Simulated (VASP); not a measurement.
Write the native input for VASP 6.6.1 that does the following.

```yaml
Task: single point
Functional: PBEsol
Potentials_or_basis: VASP PAW PBE potentials, release 64 (Cs_sv, Sn_d, Br)
Cutoff: 520 eV
k_mesh: 5 × 5 × 5
Occupations: fermi-dirac, width 0.02 eV
Spin: no spin polarisation
Dipole_correction: no
Further_INCAR_settings: ALGO = Fast; EDIFF = 1e-07; NBANDS = 47
```

The structure of Cs2SnBr6 lies in POSCAR:

```
Cs2SnBr6
1.0
    0.0000000000      5.4562737742      5.4562737742
    5.4562737742      0.0000000000      5.4562737742
    5.4562737742      5.4562737742      0.0000000000
Cs Sn Br
2 1 6
Direct
    0.7500000000      0.7500000000      0.7500000000
    0.2500000000      0.2500000000      0.2500000000
    0.0000000000      0.0000000000      0.0000000000
    0.2406016620      0.2406016620      0.7593983380
    0.7593983380      0.7593983380      0.2406016620
    0.7593983380      0.2406016620      0.2406016620
    0.2406016620      0.7593983380      0.2406016620
    0.2406016620      0.7593983380      0.7593983380
    0.7593983380      0.2406016620      0.7593983380
```

The cell was relaxed by an earlier calculation.

These files were run (other wordings do the same):

INCAR

```
  PREC = Accurate
  ENCUT = 520
  EDIFF = 1E-7
  ISMEAR = -1
  SIGMA = 0.02
  LREAL = False
  LASPH = True
  NELM = 100
  ALGO = Fast
  ISIF = 2
  LWAVE = False
  LCHARG = False
  GGA = PS
  NBANDS = 47
```

KPOINTS

```
regular mesh
0
Gamma
  5 5 5
```

Potentials or basis: VASP PAW PBE potentials, release 64 (Cs_sv, Sn_d, Br).

Command:

```bash
$ cat potpaw_PBE.64/Cs_sv/POTCAR potpaw_PBE.64/Sn_d/POTCAR potpaw_PBE.64/Br/POTCAR > POTCAR
$ mpirun -np 1 vasp_std > vasp.out
```

It gave:

```yaml
Pressure: -0.3 GPa
Largest_force: 0.006 eV/Å
Band_gap_on_the_k_mesh: 1.35 eV, direct
```

Caveat: the PAW data sets were made with another functional, which shifts forces and pressure a little; spin-orbit coupling is left out, which moves the levels of the heavy elements; an odd mesh through Γ misses points on the zone boundary, where band edges often lie.

It took 6.1 min on 1 thread of Intel(R) Xeon(R) Platinum 8488C (Sapphire Rapids), on a shared host, peak memory 0.56 GiB.
